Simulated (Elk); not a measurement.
**Eigenvalues along a path: As (bcc type), speed of light × 2**

```xyz
1
Lattice="-1.6810 1.6810 1.6810 1.6810 -1.6810 1.6810 1.6810 1.6810 -1.6810" Properties=species:S:1:pos:R:3 pbc="T T T"
As    0.0000    0.0000    0.0000
```

The cell is a prototype at a set volume, not relaxed; it needn't be the stable phase.

Level of theory: DFT with PBE, scalar-relativistic, in Elk 11.2.3 (with local patches); a Γ-centred 16×16×16 k mesh, Fermi–Dirac smearing of 0.082 eV, R·Kmax = 7.5, lmax = 8, sphere radii As 2.60 bohr, no spin polarisation. all-electron APW+lo with Dirac cores.

This run: bcc, speed of light scaled by 2.

The speed of light is scaled for the sake of the experiment; factors under 1 make relativity stronger than in nature.

Elk's basis wasn't converged run by run.

Path points, in fractions of the reciprocal vectors: Γ (0.000, 0.000, 0.000), H (0.500, -0.500, 0.500), N (0.000, 0.000, 0.500), P (0.250, 0.250, 0.250). The distance column jumps between branches of the path. Levels in eV from the Fermi level; bands 6 to 11, counted from the lowest band of the run. The gap is zero.

```
# k(1/Å) point b6 b7 b8 b9 b10 b11
0.000 Γ -14.82 6.03 6.03 6.03 13.25 13.25
0.267 - -14.56 4.98 5.29 5.29 13.13 13.13
0.534 - -13.80 2.93 3.58 3.58 10.30 13.56
0.801 - -12.55 0.93 1.70 1.70 7.88 14.79
1.068 - -10.85 -0.70 0.06 0.06 6.02 13.40
1.335 - -8.85 -1.81 -1.17 -1.17 4.70 9.01
1.602 - -6.94 -2.27 -1.93 -1.93 3.92 5.34
1.869 H -6.08 -2.19 -2.19 -2.19 3.65 3.65
2.133 - -6.80 -2.98 -1.94 -1.41 4.32 4.95
2.397 - -8.02 -4.34 -1.20 0.03 6.22 7.87
2.662 - -9.05 -5.50 -0.05 1.63 8.73 11.64
2.926 - -9.71 -6.23 1.28 3.34 9.02 9.77
3.190 N -9.93 -6.48 2.01 4.45 7.90 8.51
3.455 - -11.04 -4.91 2.26 4.59 8.17 8.76
3.719 - -12.61 -1.99 2.99 4.98 9.01 9.49
3.983 - -13.82 1.32 4.10 5.47 10.44 10.70
4.248 - -14.57 4.46 5.36 5.88 12.24 12.39
4.512 Γ -14.82 6.03 6.03 6.03 13.25 13.25
4.782 - -14.56 4.37 5.61 5.61 12.37 12.37
5.051 - -13.78 1.50 4.13 4.13 11.69 11.69
5.321 - -12.52 -1.16 1.99 1.99 12.38 12.38
5.591 - -10.87 -3.24 -0.12 -0.12 13.96 13.96
5.861 - -9.25 -4.25 -1.89 -1.89 16.08 16.08
6.130 P -8.65 -3.20 -3.20 -3.20 18.13 18.13
6.400 - -8.83 -4.02 -4.02 -0.43 14.38 17.79
6.670 - -8.89 -4.34 -4.34 2.80 10.79 14.22
6.940 - -8.57 -4.15 -4.15 3.77 10.41 10.41
7.209 - -7.83 -3.53 -3.53 1.42 7.13 7.13
7.479 - -6.78 -2.68 -2.68 -1.00 4.68 4.68
7.749 H -6.08 -2.19 -2.19 -2.19 3.65 3.65
9.367 P -8.65 -3.20 -3.20 -3.20 18.13 18.13
9.601 - -8.90 -4.62 -2.59 -1.42 15.75 16.15
9.835 - -9.40 -5.65 -1.04 0.70 12.65 13.03
10.068 - -9.79 -6.27 0.87 2.98 9.47 10.20
10.302 N -9.93 -6.48 2.01 4.45 7.90 8.51
```

Timing: the Elk run behind this took 13 s of wall time on one thread of Arm Neoverse V2. The command was `OMP_NUM_THREADS=1 elk`. The host was shared with other jobs.
